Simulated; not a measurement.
Computed with an electronic-structure code, DFT PBE, scalar-relativistic, plane waves, PAW. Settings: cutoff 420 eV, Γ-centred meshes spaced at most about 0.3 Å⁻¹, and about 0.25 Å⁻¹ or finer for metals (2π included), Gaussian smearing. No spin polarisation.

These are static total energies at zero pressure.

Compare these two cells of Ag₂PdS₂, each relaxed at this level.

A.

```
CELL_PARAMETERS angstrom
5.11558 0.00000 0.00000
0.00000 8.30627 0.00000
0.00000 0.00000 4.97730
ATOMIC_POSITIONS crystal
Ag 0.00000 0.68679 0.75071
Ag 0.00000 0.31321 0.75071
Ag 0.50000 0.18679 0.24929
Ag 0.50000 0.81321 0.24929
Pd 0.00000 0.50000 0.26616
Pd 0.50000 0.00000 0.73384
S 0.00000 0.22608 0.24278
S 0.00000 0.77392 0.24278
S 0.50000 0.72608 0.75722
S 0.50000 0.27392 0.75722
```

B.

```
CELL_PARAMETERS angstrom
3.45130 0.00000 0.00000
-1.72565 2.98891 0.00000
0.00000 0.00000 8.88037
ATOMIC_POSITIONS crystal
Ag 0.33333 0.66667 0.61481
Ag 0.66667 0.33333 0.38519
Pd 0.00000 0.00000 0.00000
S 0.66667 0.33333 0.84166
S 0.33333 0.66667 0.15834
```

**Question.** Which form is favoured at zero pressure, and by what margin per atom?

**Answer.** B is lower, by 50 meV/atom. A has space group Pmmn (No. 59), 21.1 Å³/atom and no gap on its mesh; B has space group P-3m1 (No. 164), 18.3 Å³/atom and no gap. Counting S atoms around Ag and Pd (those within 1.25 times the shortest such distance or 1.15 times the sum of covalent radii), A has Ag 4, Pd 2 and B has Ag 3, Pd 6. The denser one is the lower, and pressure would at first widen the difference. Both come from invented guesses. The lowest form computed isn't among them: it has space group Pnnm (No. 58), 19.4 Å³/atom and lies 112 meV/atom below the best shown.

Cells relaxed within their symmetry can be saddle points. Some types were kept out of the candidates beforehand, so the set may lack a known form.
